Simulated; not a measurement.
## What DFT gives for RuN

```xyz
4
Lattice="4.2228 2.1114 2.1114 2.1114 4.2228 2.1114 2.1114 2.1114 4.2228" Properties=species:S:1:pos:R:3 pbc="T T T"
Ru    0.0000    0.0000    0.0000
Ru    4.2228    4.2228    4.2228
N     2.1114    2.1114    2.1114
N     6.3342    6.3342    6.3342
```

The numbers come from plane-wave PAW DFT: PBE, no spin polarisation, 420 eV, 7×7×7 (shifted by 0.5, 0.5, 0.5 steps) k points, fermi-dirac occupations (width 0.1 eV). Nothing was relaxed.

What is the formation energy?

0.97 eV an atom against the elements' usual phases (free molecules for gases, crystals otherwise, with no correction for O₂ or N₂), so at this geometry it isn't bound against them. Relaxing would lower it.

Which element gives electrons and which takes them?

Bader charges in e: Ru +1.13, N -1.13. In the mean Ru gives up most and N takes most.

What happens at the Fermi level?

It is a metal, with about 6.7 states/eV a cell as the mean within 0.25 eV of the Fermi level, mostly Ru d (76 %) and N p (22 %).

What does the stress say?

The pressure is 20.4 GPa (compression positive), so with the atoms held at these fractions the cell would first expand.

Are the atoms at rest?

The forces vanish by the symmetry of the sites.

Origin: a known structure type with other elements, at an estimated volume, so it need not be a known compound. Caveats: many states at the Fermi level without spin polarisation, so a magnetic state may lie lower; the k mesh is coarse if the cell is a metal; atoms or cell far from equilibrium.

Time and hardware: the run behind this (4 atoms in its input) took 19 s (wall time) on one thread (processor not recorded). The program was a development build.
